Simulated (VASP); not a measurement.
VASP 6.6.1 run: Na$_{2}$S

INCAR

```
ISIF = 2
GGA = PE
LCHARG = .FALSE.
EDIFF = 1E-7
LREAL = .FALSE.
SIGMA = 0.02
ISMEAR = -1
NBANDS = 17
NSW = 0
ENCUT = 520
IBRION = -1
LWAVE = .FALSE.
PREC = Single
NELM = 62
LASPH = .TRUE.
```

KPOINTS

```
KPOINTS created by Atomic Simulation Environment
0
Monkhorst-Pack
8 8 8
0 0 0
```

POSCAR

```
S  Na
 1.0000000000000000
     0.1085144150000000    3.3639468658000000    3.3639468658000000
     3.3639468658000000    0.1085144150000000    3.3639468658000000
     3.3639468658000000    3.3639468658000000    0.1085144150000000
 S   Na
   1   2
Cartesian
 -0.0000000000000000  0.0000000000000000  0.0000000000000000
  1.7011955423382614  1.7011955423382614  1.7011955423382614
  5.1352126042617385  5.1352126042617385  5.1352126042617385
```

The recommended PBE PAW datasets give the neutral cell 20 valence electrons.

Command

```
mpirun -np 1 vasp_std
```

OSZICAR

```
N       E                     dE             d eps       ncg     rms          rms(c)
DAV:   1     0.146665110475E+03    0.14667E+03   -0.10199E+04  2041   0.119E+03
DAV:   2     0.760081183320E+00   -0.14591E+03   -0.14126E+03  2156   0.319E+02
DAV:   3    -0.106194750564E+02   -0.11380E+02   -0.11309E+02  2579   0.884E+01
DAV:   4    -0.108251255801E+02   -0.20565E+00   -0.20538E+00  2450   0.127E+01
DAV:   5    -0.108292556115E+02   -0.41300E-02   -0.41294E-02  2746   0.180E+00    0.368E+00
DAV:   6    -0.100045754777E+02    0.82468E+00   -0.16612E+00  2797   0.546E+00    0.286E+00
DAV:   7    -0.995286207040E+01    0.51713E-01   -0.23228E-01  2463   0.200E+00    0.192E+00
DAV:   8    -0.996260137505E+01   -0.97393E-02   -0.21947E-02  2213   0.112E+00    0.673E-01
DAV:   9    -0.996278335555E+01   -0.18198E-03   -0.59654E-04  2761   0.142E-01    0.764E-01
DAV:  10    -0.996436143813E+01   -0.15781E-02   -0.26318E-03  2099   0.303E-01    0.682E-01
DAV:  11    -0.996397335254E+01    0.38809E-03   -0.96342E-04  2287   0.135E-01    0.292E-01
DAV:  12    -0.996392264277E+01    0.50710E-04   -0.92894E-05  2270   0.516E-02    0.160E-01
DAV:  13    -0.996389261218E+01    0.30031E-04   -0.67475E-05  2618   0.304E-02    0.738E-02
DAV:  14    -0.996388997185E+01    0.26403E-05   -0.11233E-05  2630   0.184E-02    0.189E-02
DAV:  15    -0.996388939803E+01    0.57382E-06   -0.19848E-06  2700   0.603E-03    0.729E-03
DAV:  16    -0.996388945585E+01   -0.57818E-07   -0.14416E-07  2209   0.176E-03
   1 F= -.99638895E+01 E0= -.99638895E+01  d E =-.119363E-10
```

Standard output (part)

```
POSCAR found type information on POSCAR S Na
 POSCAR found :  2 types and       3 ions
 LDA part: xc-table for (Slater+PW92), standard interpolation
 POSCAR, INCAR and KPOINTS ok, starting setup
 WAVECAR not read
 entering main loop
```

From OUTCAR

```
k-points           NKPTS =     60   k-points in BZ     NKDIM =     60   number of bands    NBANDS=     17

   NELECT =      20.0000    total number of electrons

   dimension x,y,z NGX =    36 NGY =   36 NGZ =   36
   dimension x,y,z NGXF=    36 NGYF=   36 NGZF=   36

  energy-cutoff  :      520.00
  volume of cell :       72.45
      direct lattice vectors                 reciprocal lattice vectors
     0.108514415  3.363946866  3.363946866    -0.156027353  0.151151498  0.151151498
     3.363946866  0.108514415  3.363946866     0.151151498 -0.156027353  0.151151498
     3.363946866  3.363946866  0.108514415     0.151151498  0.151151498 -0.156027353

 k-points in reciprocal lattice and weights: KPOINTS created by Atomic Simulation Env
   0.06250000  0.06250000  0.06250000       0.004
   0.18750000  0.06250000  0.06250000       0.012
   0.31250000  0.06250000  0.06250000       0.012
   0.43750000  0.06250000  0.06250000       0.012
  -0.43750000  0.06250000  0.06250000       0.012
  -0.31250000  0.06250000  0.06250000       0.012
  -0.18750000  0.06250000  0.06250000       0.012
  -0.06250000  0.06250000  0.06250000       0.012
   ...

 E-fermi :   0.5070

 k-point     1 :       0.0625    0.0625    0.0625
  band No.  band energies     occupation
      1     -22.2786      2.00000
      2     -22.2702      2.00000
      3     -22.2702      2.00000
      4     -22.2273      2.00000
      5     -22.2256      2.00000
      6     -22.2256      2.00000
      7     -10.0417      2.00000
      8      -0.1288      2.00000
      9       0.0824      2.00000
     10       0.0824      2.00000
     11       2.5362      0.00000
     12       7.2793      0.00000
     13       7.8806      0.00000
     14       7.8806      0.00000
     15       9.2170      0.00000
     16       9.2170      0.00000
     17      10.8311      0.00000

 k-point     2 :       0.1875    0.0625    0.0625
  band No.  band energies     occupation
      1     -22.2771      2.00000
      2     -22.2695      2.00000
      3     -22.2663      2.00000
      4     -22.2321      2.00000
      5     -22.2297      2.00000
      6     -22.2253      2.00000
      7     -10.0009      2.00000
      8      -0.4461      2.00000
      9      -0.0630      2.00000
     10       0.0690      2.00000
     11       3.0957      0.00000
     12       7.2345      0.00000
     13       7.6726      0.00000
     14       8.0105      0.00000
     15       8.6124      0.00000
     16       9.0808      0.00000
     17      10.7484      0.00000

 k-point     3 :       0.3125    0.0625    0.0625
  band No.  band energies     occupation
      1     -22.2737      2.00000
      2     -22.2651      2.00000
      3     -22.2599      2.00000
      4     -22.2408      2.00000
      5     -22.2368      2.00000
      6     -22.2288      2.00000
      7      -9.9176      2.00000
      8      -0.9890      2.00000
      9      -0.1554      2.00000
     10       0.0130      2.00000
     11       3.9368      0.00000
     12       6.9352      0.00000
     13       7.2568      0.00000
     14       7.6693      0.00000
     15       9.0412      0.00000
     16       9.4099      0.00000
     17      10.3087      0.00000

 ...

  Total       -0.2399797     -0.2399797     -0.2399797     -0.2319525     -0.2319525     -0.2319525
  in kB       -5.3068859     -5.3068859     -5.3068859     -5.1293726     -5.1293726     -5.1293726
  external PRESSURE =      -5.3068859 kB  Pullay stress =       0.0000000 kB

 POSITION                                       TOTAL-FORCE (eV/Angst)
 -----------------------------------------------------------------------------------
      0.00000      0.00000      0.00000        -0.000000      0.000000     -0.000000
      1.70120      1.70120      1.70120        -0.000737     -0.000737     -0.000737
      5.13521      5.13521      5.13521         0.000737      0.000737      0.000737
 -----------------------------------------------------------------------------------
    total drift:                                0.000000      0.000000      0.000000

  FREE ENERGIE OF THE ION-ELECTRON SYSTEM (eV)
  ---------------------------------------------------
  free  energy   TOTEN  =        -9.9638894558 eV

  energy  without entropy=       -9.9638894558  energy(sigma->0) =       -9.96388946
```

It converged. Results: gap between bands v and c on the k mesh 2.45 eV; least direct gap on the k mesh 2.45 eV; pressure -0.5 GPa. Band v is the last that the valence electrons fill when counted band by band, and c is the next.

These settings aren't sound, so the numbers aren't properties of the crystal. The shifted mesh misses Γ, so a band edge there is missed.

On sound settings PBE gives a gap of 2.32 eV on its mesh and a pressure of -0.5 GPa for the intended cell.

The run took about 63 s on one core of a shared host (Intel Xeon Platinum 8488C) and held 0.17 GiB at most.
